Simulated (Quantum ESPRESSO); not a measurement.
Runs of Quantum ESPRESSO 7.5 on AlCl. It takes space group Fm-3m (No. 225, cubic). Conventional cell: a = 5.697 Å, b = 5.697 Å, c = 5.697 Å, α = 90.00°, β = 90.00°, γ = 90.00°. Around Al (site symmetry m-3m) lie 6 Cl at 2.85 Å. Cl (site symmetry m-3m) is surrounded by 6 Al at 2.85 Å. The cell was built by a generator and needn't be a form met in nature.

| level | SCF threshold | form of the LDA correlation | pressure (GPa) |
| --- | --- | --- | --- |
| AM05 | 4e-10 Ry | - | 4.3 |
| PBE | 4e-10 Ry | - | 6.0 |
| LDA | 4e-10 Ry | PZ81 | 2.4 |
| RPBE | 4e-10 Ry | - | (a) |
| PBEsol | 4e-10 Ry | - | (b) |
| WC | 4e-10 Ry | - | 3.8 |

Alike in all rows: task band structure; potentials or basis SG15 PBE 1.2; no spin polarisation; cell as given; k mesh 8 × 8 × 8; cutoff (eV) 1020; smearing fermi-dirac 0.05 eV.

Fill in the values left out.

(a) 7.7; (b) 3.7.

Caveats: this potential file gives levels or pressures that part from those of other sets; the potentials were made for another functional, which shifts forces and pressure (some runs).

Wall time of the runs with 2 atoms in the input: LDA band structure, 53 s; WC band structure, 54 s; AM05 band structure, 54 s; PBEsol band structure, 55 s; PBE band structure, 56 s; RPBE band structure, 56 s. They ran on one thread of Arm Neoverse V2. This isn't a like-for-like benchmark. The hosts were shared with other jobs.
